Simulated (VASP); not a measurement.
Wanted: the native input for a VASP 6.6.1 run.

| Item | Value |
| --- | --- |
| Task | single point |
| Functional | PBE |
| Potentials or basis | VASP PAW PBE potentials, release 64 (Li_sv, F) |
| Cutoff | 520 eV |
| k mesh | 4 × 4 × 3 |
| Occupations | fermi-dirac, width 0.1 eV |
| Spin | no spin polarisation |
| Dipole correction | no |
| Further INCAR settings | ALGO = Normal; EDIFF = 1e-07; NBANDS = 32 |

The structure of LiF6 (a cell with a defect) lies in POSCAR:

```
LiF6
1.0
    2.6089610000      4.5033500000     -0.0151560000
   -2.5261420000      4.4555350000     -0.0402160000
   -2.5312610000      1.4405480000      4.6426440000
Li F
1 6
Direct
    0.4578225497     -0.0408138504      0.5575741730
    0.2338213211      0.1101000333      0.7602927510
    0.6629437511      0.4467807855      0.7905726374
    0.8621587627      0.8786160831      0.7619639375
    0.7546178417      0.9348935513      0.1880942556
    0.3693595749      0.5389523673      0.1883154345
    0.0984263493      0.0824352185      0.2468905573
```

The cell was built by a generator and needn't be a form met in nature.

One way to write it, as run:

INCAR

```
SYSTEM = LiF6
ALGO     = Normal         ! electronic algorithm
EDIFF    = 1E-7           ! SCF threshold, eV
ENCUT    = 520            ! plane-wave cutoff, eV
GGA      = PE             ! functional
ISIF     = 2              ! what is computed and relaxed
ISMEAR   = -1             ! smearing method
LASPH    = .TRUE.         ! aspherical terms in the spheres
LCHARG   = .TRUE.         ! write CHGCAR
LELF     = .TRUE.         ! ELF
LREAL    = .FALSE.        ! projectors in reciprocal space
LVHAR    = .TRUE.       
LWAVE    = .FALSE.        ! write WAVECAR
NBANDS   = 32             ! bands
NELM     = 100            ! most SCF steps
PREC     = Accurate       ! precision mode
SIGMA    = 0.1            ! smearing width, eV
```

KPOINTS

```
k-points
0
G
  4 4 3
  0 0 0
```

Potentials or basis: VASP PAW PBE potentials, release 64 (Li_sv, F).

Run with:

```sh
$ cat potpaw_PBE.64/Li_sv/POTCAR potpaw_PBE.64/F/POTCAR > POTCAR
$ mpirun -np 1 vasp_std > vasp.out
```

Results of the run:

- Largest force: 0.746 eV/Å
- Band gap on the k mesh: none (metal or under the smearing width)

Caveat: the k mesh is coarse (spacing up to 0.45 Å⁻¹), so the values aren't converged; an odd number of electrons without spin polarisation forces a metal; a magnetic or distorted state may lie lower.

Wall time 2.1 min on 1 thread of AMD EPYC 9R45 (Zen 5), on a shared host, peak memory 0.24 GiB.
